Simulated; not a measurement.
PW, a known structure type with other elements, at an estimated volume

```
W P
1.0
     0.00000    2.58229    2.58229
     2.58229    0.00000    2.58229
     2.58229    2.58229    0.00000
W P
1 1
Direct
  0.50000 0.50000 0.50000
  0.00000 0.00000 0.00000
```

Level: PBE, no spin polarisation; 420 eV; 11×11×11 Γ-centred mesh; fermi-dirac occupations (width 0.1 eV); the program, fixed geometry.

- Electronic structure: It is a metal, with about 2.4 states/eV a cell as the mean within 0.25 eV of the Fermi level, mostly W d (81 %).
- Stress: The pressure is -18.5 GPa (compression positive), so with the atoms held at these fractions the cell would first shrink.
- Charges: Bader charges in e: P -1.03, W +1.03. In the mean W gives up most and P takes most, against the order of Pauling's electronegativities.
- Formation energy: 0.51 eV an atom against the elements' usual phases (free molecules for gases, crystals otherwise, with no correction for O₂ or N₂), so at this geometry it isn't bound against them. Relaxing would lower it.

Origin: a known structure type with other elements, at an estimated volume, so it need not be a known compound. Caveats: many states at the Fermi level without spin polarisation, so a magnetic state may lie lower; atoms or cell far from equilibrium.

Run time: the run behind this (2 atoms in its input) needed 23 s of wall time on one thread (processor not recorded). The program was a development build.
